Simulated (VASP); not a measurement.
# ZnO (Pm-3m) in VASP: reference runs

How does ZnO come out in PBE? The cell is run as given and disturbed.

Everything below comes from runs of VASP 6.6.1. Logs are shortened: lines on timing, memory, paths and dates and some standing lists are left out, and cuts for length are marked.

## (1) The crystal as given

The structure is cubic, space group Pm-3m (No. 221). The conventional cell has a = 2.688 Å, b = 2.688 Å, c = 2.688 Å, α = 90.00°, β = 90.00°, γ = 90.00°. Zn (site symmetry m-3m) has 8 O at 2.33 Å as nearest neighbours. O (site symmetry m-3m) has 8 Zn at 2.33 Å as nearest neighbours.

The cell was built by a generator and needn't be a form met in nature.

## (2) Single point, PBE

Contents of INCAR:

```
PREC = Accurate
ENCUT = 520
EDIFF = 1E-7
ISMEAR = -1
SIGMA = 0.05
LREAL = False
LASPH = True
NELM = 60
ALGO = Normal
ISIF = 2
LWAVE = False
LCHARG = False
GGA = PE
NBANDS = 16
```

Contents of KPOINTS:

```
regular mesh
0
Gamma
  10 10 10
```

Contents of POSCAR:

```
ZnO
1.0
    2.6882100000      0.0000000000      0.0000000000
    0.0000000000      2.6882100000      0.0000000000
    0.0000000000      0.0000000000      2.6882100000
Zn O
1 1
Direct
    0.0000000000      0.0000000000      0.0000000000
    0.5000000000      0.5000000000      0.5000000000
```

Potentials or basis: VASP PAW PBE potentials, release 64 (Zn, O).

Command:

```console
$ cat potpaw_PBE.64/Zn/POTCAR potpaw_PBE.64/O/POTCAR > POTCAR
$ mpirun -np 1 vasp_std > vasp.out
```

OUTCAR:

```text
PREC = Accurate
   ENCUT = 520
   EDIFF = 1E-7
   ISMEAR = -1
   LREAL = False
   LASPH = True
   NELM = 60
   ISIF = 2
   GGA = PE

 ion  position               nearest neighbor table
   1  0.000  0.000  0.000-   2 2.33   2 2.33   2 2.33   2 2.33   2 2.33   2 2.33   2 2.33   2 2.33

   2  0.500  0.500  0.500-   1 2.33   1 2.33   1 2.33   1 2.33   1 2.33   1 2.33   1 2.33   1 2.33

  LATTYP: Found a simple cubic cell.
 ALAT       =     2.6882100000

  Lattice vectors:

 A1 = (   2.6882100000,   0.0000000000,   0.0000000000)
 A2 = (   0.0000000000,   2.6882100000,   0.0000000000)
 A3 = (   0.0000000000,   0.0000000000,   2.6882100000)

Analysis of symmetry for initial positions (statically):
=====================================================================
 Subroutine PRICEL returns:
 Original cell was already a primitive cell.

 Routine SETGRP: Setting up the symmetry group for a
 simple cubic supercell.

 Subroutine GETGRP returns: Found 48 space group operations
 (whereof 48 operations were pure point group operations)
 out of a pool of 48 trial point group operations.

The static configuration has the point symmetry O_h .

Analysis of symmetry for dynamics (positions and initial velocities):
=====================================================================
 Subroutine PRICEL returns:
 Original cell was already a primitive cell.

 Routine SETGRP: Setting up the symmetry group for a
 simple cubic supercell.

 Subroutine GETGRP returns: Found 48 space group operations
 (whereof 48 operations were pure point group operations)
 out of a pool of 48 trial point group operations.

The dynamic configuration has the point symmetry O_h .

 Subroutine INISYM returns: Found 48 space group operations
 (whereof 48 operations are pure point group operations),
 and found     1 'primitive' translations

----------------------------------------------------------------------------------------

                                     Primitive cell

  volume of cell :      19.4263

  direct lattice vectors                    reciprocal lattice vectors
     2.688210000  0.000000000  0.000000000     0.371994747  0.000000000  0.000000000
     0.000000000  2.688210000  0.000000000     0.000000000  0.371994747  0.000000000
     0.000000000  0.000000000  2.688210000     0.000000000  0.000000000  0.371994747

  length of vectors
     2.688210000  2.688210000  2.688210000     0.371994747  0.371994747  0.371994747

  position of ions in fractional coordinates (direct lattice)
     0.000000000  0.000000000  0.000000000
     0.500000000  0.500000000  0.500000000

  ion indices of the primitive-cell ions
   primitive index   ion index
                 1           1
                 2           2

----------------------------------------------------------------------------------------

 KPOINTS: regular mesh

Automatic generation of k-mesh.
 Grid dimensions read from file:
 generate k-points for:   10   10   10

 Generating k-lattice:

  Cartesian coordinates                     Fractional coordinates (reciprocal lattice)
     0.037199475  0.000000000  0.000000000     0.100000000  0.000000000  0.000000000
     0.000000000  0.037199475  0.000000000     0.000000000  0.100000000  0.000000000
     0.000000000  0.000000000  0.037199475     0.000000000  0.000000000  0.100000000

  Length of vectors
     0.037199475  0.037199475  0.037199475

  Shift w.r.t. Gamma in fractional coordinates (k-lattice)
     0.000000000  0.000000000  0.000000000

 Subroutine IBZKPT returns following result:
 ===========================================

 Found     56 irreducible k-points:

 Following reciprocal coordinates:
            Coordinates               Weight
  0.000000  0.000000  0.000000      1.000000
  0.100000  0.000000  0.000000      6.000000
  0.200000  0.000000  0.000000      6.000000
  0.300000  0.000000  0.000000      6.000000
  0.400000  0.000000  0.000000      6.000000
  0.500000  0.000000  0.000000      3.000000
[... 16 lines left out ...]
  0.200000  0.100000  0.100000     24.000000
  0.300000  0.100000  0.100000     24.000000
 [... further k-points ...]
   k-points           NKPTS =     56   k-points in BZ     NKDIM =     56   number of bands    NBANDS=     16
   number of dos      NEDOS =    301   number of ions     NIONS =      2
   total plane-waves  NPLWV =   8000
   dimension x,y,z NGX =    20 NGY =   20 NGZ =   20
   dimension x,y,z NGXF=    40 NGYF=   40 NGZF=   40
   ions per type =               1   1
   NGX,Y,Z   is equivalent  to a cutoff of  12.37, 12.37, 12.37 a.u.
   NGXF,Y,Z  is equivalent  to a cutoff of  24.74, 24.74, 24.74 a.u.
 SYSTEM =  unknown system
   PREC   = accura    normal or accurate (medium, high low for compatibility)
   ISTART =      0    job   : 0-new  1-cont  2-samecut
   ICHARG =      2    charge: 1-file 2-atom 10-const
   ISPIN  =      1    spin polarized calculation?
   LNONCOLLINEAR =      F non collinear calculations
   LSORBIT =      F    spin-orbit coupling
   LASPH  =      T    aspherical Exc in radial PAW
   ENCUT  =  520.0 eV  38.22 Ry    6.18 a.u.   5.00  5.00  5.00*2*pi/ulx,y,z
   NELM   =     60;   NELMIN=  2; NELMDL= -5     # of ELM steps
   EDIFF  = 0.1E-06   stopping-criterion for ELM
   LREAL  =      F    real-space projection
   EDIFFG = 0.1E-05   stopping-criterion for IOM
   NSW    =      0    number of steps for IOM
   IBRION =     -1    ionic relax: 0-MD 1-quasi-New 2-CG
   NFREE  =      0    steps in history (QN), initial steepest desc. (CG)
   ISIF   =      2    stress and relaxation
   ISYM   =      2    0-nonsym 1-usesym 2-fastsym
   POTIM  = 0.5000    time-step for ionic-motion
   TEBEG  =    0.0;   TEEND  =   0.0 temperature during run
   PSTRESS=    0.0 pullay stress
   NELECT =      18.0000    total number of electrons
   NUPDOWN=      -1.0000    fix difference up-down
   EMIN   =  10.00;   EMAX   =-10.00  energy-range for DOS
   EFERMI =   0.00;   METHOD = LEGACY
   ISMEAR =    -1;   SIGMA  =   0.05  broadening in eV -4-tet -1-fermi 0-gaus
   EFERMI_NEDOS =   21; number of points for ismear=-14 and -15
   IALGO  =     38    algorithm
   IMIX   =      4    mixing-type and parameters
     AMIX     =   0.40;   BMIX     =  1.00
     AMIX_MAG =   1.60;   BMIX_MAG =  1.00
  volume/ion in A,a.u.               =       9.71        65.55
  Fermi-wavevector in a.u.,A,eV,Ry     =   1.596011  3.016023 34.657444  2.547250
  Thomas-Fermi vector in A             =   2.693840
   LORBIT       =      0    0 simple, 1 ext, 2 COOP (PROOUT), +10 PAW based schemes
   GGA     = PE    functional components
   LHFCALC =     F    Hartree Fock is set to
   AEXX    =    0.0000 exact exchange contribution
   IVDW    =     0    specifies the selected vdW correction
   LEPSILON=     F    determine dielectric tensor
   LRPA    =     F    only Hartree local field effects (RPA)
 non-spin polarized calculation
  energy-cutoff  :      520.00
  volume of cell :       19.43
 maximum number of plane-waves:       552
 NGX is ok and might be reduce to    20
   NGX =  9   NGY =  9   NGZ =  9

 number of electron      18.0000023 magnetization

 Free energy of the ion-electron system (eV)
  ---------------------------------------------------
  ext. energy  EPLUGINS =         0.00000000
  ---------------------------------------------------
  free energy    TOTEN  =        -7.49299162 eV

  energy without entropy =       -7.49237467  energy(sigma->0) =       -7.49268315

 E-fermi :   3.2954     XC(G=0): -12.5009

 val. band max:        3.1235511083   @ k =   0.5000   0.0000   0.0000
 cond. band min:       3.5381510992   @ k =   0.1000   0.0000   0.0000
 fundamental gap:      0.4145999908
 Fermi energy:         3.2954184898

 k-point     1 :       0.0000    0.0000    0.0000
  band No.  band energies     occupation
      1     -15.3351      2.00000
      2      -3.3135      2.00000
      3      -3.3135      2.00000
      4      -2.2235      2.00000
      5      -2.2235      2.00000
      6      -2.2235      2.00000
[... 8 lines left out ...]
     15      20.4757      0.00000
     16      35.0828      0.00000

 k-point     2 :       0.1000    0.0000    0.0000
  band No.  band energies     occupation
      1     -15.2362      2.00000
      2      -3.3007      2.00000
      3      -3.2973      2.00000
      4      -2.2896      2.00000
      5      -2.2896      2.00000
      6      -2.2203      2.00000
[... 8 lines left out ...]
     15      21.5075      0.00000
     16      32.0427      0.00000

 k-point     3 :       0.2000    0.0000    0.0000
  band No.  band energies     occupation
      1     -14.9617      2.00000
      2      -3.3764      2.00000
      3      -3.2671      2.00000
      4      -2.4503      2.00000
      5      -2.4503      2.00000
      6      -2.2117      2.00000
[... 8 lines left out ...]
     15      23.6730      0.00000
     16      28.8197      0.00000

 k-point     4 :       0.3000    0.0000    0.0000
  band No.  band energies     occupation
      1     -14.5843      2.00000
      2      -3.8712      2.00000
      3      -3.2253      2.00000
      4      -2.6295      2.00000
      5      -2.6295      2.00000
      6      -2.2011      2.00000
[... 8 lines left out ...]
     15      26.0536      0.00000
     16      26.3920      0.00000
[... 324 lines left out ...]
 k-point    22 :       0.1000    0.1000    0.1000
  band No.  band energies     occupation
      1     -15.0456      2.00000
      2      -3.2541      2.00000
      3      -3.2541      2.00000
      4      -2.4163      2.00000
      5      -2.3211      2.00000
      6      -2.3211      2.00000
[... 8 lines left out ...]
     15      22.2458      0.00000
     16      29.9030      0.00000

 k-point    23 :       0.2000    0.1000    0.1000
  band No.  band energies     occupation
      1     -14.7849      2.00000
      2      -3.2768      2.00000
      3      -3.2170      2.00000
      4      -2.5403      2.00000
      5      -2.4950      2.00000
      6      -2.3060      2.00000
[... 8 lines left out ...]
     15      24.5314      0.00000
     16      28.1634      0.00000

 k-point    24 :       0.3000    0.1000    0.1000
  band No.  band energies     occupation
      1     -14.4291      2.00000
      2      -3.6844      2.00000
      3      -3.1671      2.00000
      4      -2.6909      2.00000
      5      -2.5957      2.00000
      6      -2.2825      2.00000
[... 8 lines left out ...]
     15      26.9434      0.00000
     16      27.0636      0.00000

 [... further k-points ...]
[... 5 lines left out ...]
  --------------------------------------------------------------------------------------
  -------------------------------------------------------------------------------------
  Total        0.0749419      0.0749419      0.0749419      0.0000000     -0.0000000      0.0000000
  in kB        6.1808137      6.1808137      6.1808137      0.0000000     -0.0000000      0.0000000
  external PRESSURE =       6.1808137 kB  Pullay stress =       0.0000000 kB

 VOLUME and BASIS-vectors are now :
 -----------------------------------------------------------------------------
  energy-cutoff  :      520.00
  volume of cell :       19.43
      direct lattice vectors                 reciprocal lattice vectors
     2.688210000  0.000000000  0.000000000     0.371994747  0.000000000  0.000000000
     0.000000000  2.688210000  0.000000000     0.000000000  0.371994747  0.000000000
     0.000000000  0.000000000  2.688210000     0.000000000  0.000000000  0.371994747

 POSITION                                       TOTAL-FORCE (eV/Angst)
 -----------------------------------------------------------------------------------
      0.00000      0.00000      0.00000         0.000000      0.000000      0.000000
      1.34411      1.34411      1.34411         0.000000      0.000000      0.000000
 -----------------------------------------------------------------------------------
    total drift:                               -0.000000      0.000000      0.000000

  FREE ENERGIE OF THE ION-ELECTRON SYSTEM (eV)
  ---------------------------------------------------
  free  energy   TOTEN  =        -7.4929916156 eV

  energy  without entropy=       -7.4923746749  energy(sigma->0) =       -7.49268315
```

Wall time 12 s (1 thread of Intel Xeon Platinum 8488C (Sapphire Rapids), shared host); peak memory 0.12 GiB.

Results:

* Free energy: -7.4930 eV
* Pressure: 0.6 GPa
* Band gap on the k mesh: none (metal or under the smearing width)

Levels at points of the mesh, in eV from the Fermi level:
```tsv
k point	band 5	band 6	band 7	band 8	band 9	band 10	band 11	band 12	band 13	band 14
(0.00, 0.00, 0.00)	-5.52	-5.52	-1.36	-1.36	-1.36	-1.03	13.96	13.96	17.18	17.18
(0.50, 0.00, 0.00)	-6.11	-5.48	-4.67	-0.17	-0.17	4.88	6.29	15.44	15.44	17.07
(0.50, 0.50, 0.00)	-5.73	-5.27	-4.99	-4.99	-0.32	2.43	9.88	9.88	15.54	20.77
(0.50, 0.50, 0.50)	-5.25	-5.25	-1.57	-1.57	-1.57	5.33	5.33	5.33	9.13	20.51
```

(Part 1 of 2 ends here.)
